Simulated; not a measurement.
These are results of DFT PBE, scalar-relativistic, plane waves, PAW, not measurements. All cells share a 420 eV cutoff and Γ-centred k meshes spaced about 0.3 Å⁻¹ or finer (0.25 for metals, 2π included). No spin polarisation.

These are static total energies at zero pressure.

Two forms of BiMo₃ were relaxed alike.

A.

```
Bi Mo
1.0
     3.13006    0.00000    0.00000
     0.00000    4.13195    0.00000
     0.00000    0.00000    5.80274
Bi Mo
1 3
Direct
  0.00000 0.00000 0.00000
  0.00000 0.00000 0.50000
  0.50000 0.50000 0.69785
  0.50000 0.50000 0.30215
```

B.

```
Bi Mo
1.0
     3.17703    0.00000    0.00000
     0.00000    3.17703    0.00000
     0.00000    0.00000    7.39192
Bi Mo
1 3
Cartesian
  0.0000 0.0000 3.6960
  1.5885 1.5885 5.8772
  1.5885 1.5885 1.5148
  0.0000 0.0000 0.0000
```

Question: Which form is favoured at zero pressure, and by what margin per atom?

Answer: B is lower, by 8 meV/atom. A has Bi and Mo ordered on fcc sites, space group Pmmm (No. 47), 18.8 Å³/atom and no gap on its mesh; B has space group P4/mmm (No. 123), 18.7 Å³/atom and no gap. Counting all near atoms (those within 1.25 times the shortest distance at each site; a plus sign parts nearer from farther groups; a slash parts the counts of unlike sites), A has Bi 12, Mo 1+4/12 and B has Bi 12+2, Mo 8+4/4+9. Even the lower one lies +0.51 eV/atom against the reference forms of the elements (uncorrected), so neither is stable at this level. In A, around Bi lie 2 Mo at 2.90 Å, 8 Mo at 3.13 Å and 2 Bi at 3.13 Å; Mo on a site of symmetry mmm is surrounded by 8 Mo at 2.83 Å, 2 Bi at 2.90 Å and 2 Mo at 3.13 Å; around Mo on a site of symmetry mm2 lie 1 Mo at 2.30 Å, 4 Mo at 2.83 Å, 4 Bi at 3.13 Å and 2 Mo at 3.13 Å. In B, Bi is surrounded by 8 Mo at 3.13 Å, 4 Bi at 3.18 Å and 2 Mo at 3.70 Å; Mo on a site of symmetry 4mm is surrounded by 4 Mo at 2.71 Å, 5 Mo at 3.03–3.18 Å and 4 Bi at 3.13 Å; around Mo on a site of symmetry 4/mmm lie 8 Mo at 2.71 Å, 4 Mo at 3.18 Å and 2 Bi at 3.70 Å. Both come from trial cells of a structure search.

For metals, differences of a few meV/atom aren't resolved. Spin–orbit coupling, which can matter for Bi, is left out. Trial moments fell under 0.15 μB along the way in Pmmm and P4/mmm; another start might hold them. Cells relaxed within their symmetry can be saddle points.

Wall times with 4 atoms in the input, where recorded: PBE single point (2 runs), 19 to 26 s each; PBE cell relaxation (2 runs), 2.1 to 3.1 min each. They ran on one thread of Intel Xeon at 2.7 GHz. Launch command: `dft run input.yaml --threads 1 --pin off --max-ram 2560MiB --backend cpu --events-out ev --progress --plain --runs-dir out`. Each time covers all that its run computed. The hosts were shared, so the times are rough. The program was a development build.
